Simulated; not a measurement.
YbN under compression and expansion

```cif
data_structure
_symmetry_space_group_name_H-M 'Fm-3m'
_symmetry_Int_Tables_number 225
_cell_length_a 4.8009
_cell_length_b 4.8009
_cell_length_c 4.8009
_cell_angle_alpha 90.000
_cell_angle_beta 90.000
_cell_angle_gamma 90.000
_cell_volume 110.66
loop_
_atom_site_label
_atom_site_type_symbol
_atom_site_symmetry_multiplicity
_atom_site_Wyckoff_symbol
_atom_site_fract_x
_atom_site_fract_y
_atom_site_fract_z
_atom_site_occupancy
Yb1 Yb 4 a 0.00000 0.00000 0.00000 1
N1 N 4 b 0.50000 0.00000 0.00000 1
```

The runs use the primitive cell with vectors (0.000, 2.400, 2.400), (2.400, 0.000, 2.400), (2.400, 2.400, 0.000) Å, to which the k mesh refers.

Symmetry: Fm-3m, No. 225, cubic system. Conventional cell: a = 4.801 Å, b = 4.801 Å, c = 4.801 Å, α = 90.00°, β = 90.00°, γ = 90.00°. Yb (site symmetry m-3m) is surrounded by 6 N at 2.40 Å. N (site symmetry m-3m) is surrounded by 6 Yb at 2.40 Å.

The structure comes from a relaxation in the same program, started in the rocksalt type, and has space group Fm-3m. Whether it is a known phase or the ground state wasn't checked.

Where the f shell is localised, expect the real compound to differ from this run without U.

Spin–orbit coupling is left out, though it moves levels of the heavy atoms by tenths of an eV or more.

Levels of theory: DFT, PBE, all-electron LAPW, scalar-relativistic; DFT, PBE, PAW with the program's default frozen-core files, scalar-relativistic.

For LAPW: a Γ-centred 14×14×14 k mesh, Fermi–Dirac smearing of 0.08 eV, basis error target 0.25 meV/atom, no spin polarisation. PAW takes a cutoff of 420 eV at this cell. The runs share mesh, smearing and spin set-up. Plane-wave (PAW) pressures include the program's estimate of the Pulay term.

The cell above is scaled evenly, with fractional coordinates and shape held.

| V/V(cell) | V (Å³/atom) | P, LAPW (GPa) | P, PAW (GPa) |
| --- | --- | --- | --- |
| 0.9405 | 13.009 | 9.96 | 9.96 |
| 0.9700 | 13.417 | 4.64 | 4.63 |
| 1.0000 | 13.832 | 0.03 | 0.02 |
| 1.0300 | 14.247 | -3.90 | -3.91 |
| 1.0600 | 14.662 | ? | ? |

Task: Fill in the row V/V(cell) = 1.0600.

Result: P, LAPW (GPa) = -7.23, P, PAW (GPa) = -7.25.

Task: What do Birch–Murnaghan fits to the pressures give?

Result: LAPW: V0 = 13.83 Å³/atom, B0 = 141 GPa, B0′ = 4.4; PAW: V0 = 13.83 Å³/atom, B0 = 142 GPa, B0′ = 4.4.

PAW's V0 lies -0.01 % from the all-electron value and its B0 0.1 %. Symmetry fixes shape and coordinates here, so this is the relaxed modulus.

Cost: 10 timed runs behind this (inputs of 2 atoms) needed 4 to 56 s of wall time each (median 28 s), on one thread of Arm Neoverse V2. Launch command: `dft run input.yaml --threads 1 --pin off --max-ram 2048MiB --backend cpu --events-out ev --progress --plain --runs-dir out`. The hosts were shared, so the times are rough. The program was a development build.
